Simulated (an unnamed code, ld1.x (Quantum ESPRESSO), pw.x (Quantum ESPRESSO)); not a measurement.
B (Z = 5): does the RRKJ potential hold in the solid?

ld1.x (Quantum ESPRESSO) 7.5 input, shortened:

```
&input
   title='B', zed=5., rel=1, dft='PBE', iswitch=3,
   config='[He] 2s1.5 2p1.5'
 /
 &inputp
   pseudotype=2, tm=.false., lloc=0,
   nlcc=.false.
 /
2
2P  2  1   1.50   0.00  3.10  3.10  0.0
2S  1  0   1.50   0.00  1.82  1.82  0.0
 &test
   configts(1)='2s1.5 2p1.5'
 /
```

Crystal test: fcc B in pw.x 7.5, no spin, 18³ k-points, Fermi–Dirac smearing 0.01 Ry, cutoffs 45/180 Ry. The reference is all-electron LAPW (unnamed code) with the same functional, mesh and smearing; V0 and B0 come from Birch–Murnaghan fits to the pressures at five volumes. Errors are pseudo minus all-electron; Δ is the rms difference of the E(V) curves that follow from these fits, minima aligned, over ±6 % about the mean V0. Mesh and smearing are coarse, so the numbers serve the comparison and aren't converged zero-temperature values; the lattice is a test structure that the element need not adopt.

All-electron: a0 = 2.867 Å (V0 = 5.89 Å³/atom), B0 = 270.8 GPa.

**Question.** How far does the potential miss the all-electron equation of state?

**Answer.** mean pressure error (GPa): -33.49. The pressure does not cross zero within the volumes sampled, so no fit is given. The largest radius (3.10 bohr) exceeds half the bond length (1.92 bohr), so the spheres overlap, which is one possible source of error among others. This is a poor potential for the solid. Atomic configuration tests: 1 of 7 tests not solved or not reliable.

```tsv
V (Å³/atom)	P all-electron (GPa)	P pseudo (GPa)
5.603	14.83	-28.18
5.751	6.76	-30.91
5.898	-0.40	-33.34
6.045	-6.74	-35.51
6.193	-12.37	-37.43
```

**Question.** At the middle volume, how do free energy and pressure move when the wave cutoff is lowered (ecutrho kept at four times it)?

**Answer.**

| cutoff (Ry) | shift of F (meV/atom) | shift of P (GPa) |
| --- | --- | --- |
| 20 | +22.5 | -0.30 |
| 27 | +14.0 | +0.16 |
| 36 | +4.8 | -0.37 |

The run at the middle volume (195 k-points, 5 iterations) took about 3.5 s on one core of a shared host (Neoverse-V1, 32 threads, 247 GiB, load 9).
